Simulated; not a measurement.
System: CsCu4S3 (parent space group No. 123, strained and rattled), 8 atoms in the cell.

Theory: development build, PBE, plane waves, PAW datasets (generated soft set 1).

Cutoff 420 eV; k-mesh 3×3×1 Γ-centred; Fermi–Dirac smearing of 0.15 eV; no spin polarisation; no spin–orbit coupling.

```xyz
8
Lattice="3.9453 -0.0020 0.0246 -0.0020 3.8284 -0.0199 0.0600 -0.0486 9.3489" Properties=species:S:1:pos:R:3 pbc="T T T"
Cs    2.4235    0.2859    0.1763
Cu    0.5156    0.2667    6.1559
Cu    0.4135    0.2374    3.3326
Cu    2.5167    2.1780    3.3862
Cu    2.4249    2.1996    6.1466
S     0.4128    2.1590    2.2089
S     0.5483    2.0989    7.1707
S     2.4035    0.3548    4.8304
```

Forces on the other atoms:

| atom | Fx (eV/Å) | Fy (eV/Å) | Fz (eV/Å) |
| --- | --- | --- | --- |
| Cs1 | -0.022 | -0.057 | -0.298 |
| Cu2 | -0.317 | -1.143 | -0.563 |
| Cu4 | -0.856 | 0.127 | 0.185 |
| Cu5 | 0.989 | 0.370 | -0.152 |
| S7 | -1.039 | 1.220 | 2.232 |
| S8 | 0.187 | -0.613 | -0.884 |

(1) What forces (eV/Å) act on Cu3 and S6, and what is the pressure?

## Answers

(1) Cu3: (0.179, 0.071, 0.383); S6: (0.878, 0.025, -0.903). The pressure is 9.78 GPa.

The stress includes the program's correction for the finite plane-wave basis.

The k-mesh is coarse, so these values belong to this mesh and can lie far from the converged ones.
